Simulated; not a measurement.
This trial cell of ZrTa₃N₄ was written down by chemical analogy (R-3m, No. 166). Its size is a guess.

```cif
data_structure
_symmetry_space_group_name_H-M 'R-3m:H'
_symmetry_Int_Tables_number 166
_cell_length_a 3.2009
_cell_length_b 3.2009
_cell_length_c 31.4030
_cell_angle_alpha 90.000
_cell_angle_beta 90.000
_cell_angle_gamma 120.000
_cell_volume 278.64
loop_
_atom_site_label
_atom_site_type_symbol
_atom_site_symmetry_multiplicity
_atom_site_Wyckoff_symbol
_atom_site_fract_x
_atom_site_fract_y
_atom_site_fract_z
_atom_site_occupancy
Zr1 Zr 3 a 0.00000 0.00000 0.00000 1
Ta1 Ta 6 c 0.66667 0.33333 0.08333 1
Ta2 Ta 3 b 0.33333 0.66667 0.16667 1
N1 N 6 c 0.33333 0.66667 0.04167 1
N2 N 6 c 0.00000 0.00000 0.12500 1
```

Computed with an electronic-structure code, DFT PBE, scalar-relativistic, plane waves, PAW. Cutoff 420 eV, Gaussian smearing, Γ-centred meshes. Cell and atoms relax first on a coarse mesh, the cell is then made exact in the group found at 0.06 to 0.08 Å, and last on a converged mesh; the steps can't lower the symmetry of their start. No spin polarisation.

A guess keeps its type if space group and coordination stay and the shape of the cell changes little (axis ratios within about 15 %, angles within 6°); the volume may change.

**Question.** Does it keep its structure type, or change into something else?

**Answer.** It keeps its type. The symmetry stays R-3m (No. 166). The volume per atom shrinks by 4.6 %, from 11.6 to 11.1 Å³. The shortest distance goes from 2.26 Å (Ta–N and Zr–N) to 2.19 Å (Ta–N). The ratio c/a of the conventional cell changes by a factor of 0.99. Counting neighbours within 15 % of an atom's shortest distance, the start has N 6, Ta 6, Zr 6 and the end N 6, Ta 6, Zr 6.

The last run used a 12×12×12 mesh for its 8-atom cell and Gaussian smearing of 0.10 eV. These runs have no spin–orbit coupling, which can matter for Ta. A structure relaxed within its symmetry needn't be a true minimum. Another cell of the same search, in P-6m2, lies 102 meV/atom lower, so this cell isn't the stable form at this level.

Wall times with 8 atoms in the input, where recorded: PBE single point (2 runs), 27 s each; PBE cell relaxation (3 runs), 18 s to 5 min each. They ran on one thread of Intel Xeon Platinum 8259CL (Skylake/Cascade Lake). Launch command: `dft run input.yaml --threads 1 --pin off --max-ram 2560MiB --backend cpu --events-out ev --progress --plain --runs-dir out`. Each time covers all that its run computed. The hosts were shared, so the times are rough. The program was a development build.
